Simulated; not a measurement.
Crystal: NbW.

```
Nb W
1.0
     0.00000    2.67328    2.67328
     2.67328    0.00000    2.67328
     2.67328    2.67328    0.00000
Nb W
1 1
Direct
  0.00000 0.00000 0.00000
  0.50000 0.50000 0.50000
```

The cell was built by a generator and needn't be a form met in nature.

```yaml
Program: an electronic-structure code
Task: relaxation of cell and atoms
Functional: HSEsol
Potentials_or_basis: built-in PAW
Cutoff: "420 eV (not typed: the program's choice for these potentials)"
k_mesh: 5 × 5 × 5
Occupations: fermi-dirac, width 0.05 eV
Spin: no spin polarisation
```

At the start: volume 19.10 Å³/atom.

Question: Where does the relaxation end?

Answer: It ends after 5 steps and the volume is 18.29 Å³/atom (-4.3 %); space group Fm-3m (No. 225, to 0.05 Å).

The path:
```csv
step,energy change (eV),largest force (eV/Å),volume (Å³)
1,0.0000,0.0000,38.21
2,-0.0410,0.0000,36.76
3,-0.0416,0.0000,36.57
4,-0.0416,0.0000,36.58
5,-0.0411,0.0000,36.58
```

Final structure:
```
Nb W
1.0
     0.00000    2.63485    2.63485
     2.63485    0.00000    2.63485
     2.63485    2.63485    0.00000
Nb W
1 1
Direct
  0.00000 0.00000 0.00000
  0.50000 0.50000 0.50000
```

Caveat: the k mesh is coarse (spacing up to 0.41 Å⁻¹), so the values aren't converged, least of all with exact exchange; the plane-wave basis is chosen anew once the cell has moved, so the energies of steps on either side of that aren't comparable; the PAW data sets come from PBE, with cores solved anew for the run's functional, which leaves a small shift of forces and pressure.

Time and hardware: the HSEsol cell relaxation behind this (2 atoms in its input) took 1.8 min on 2 threads of Intel Xeon Platinum 8259CL (Skylake/Cascade Lake), with a peak memory of 1 GiB. Launch command: `dft run input.yaml --threads 2 --pin off --max-ram 5632MiB --backend cpu --events-out ev --progress --plain --runs-dir out`. The host was shared, and the program was a development build.
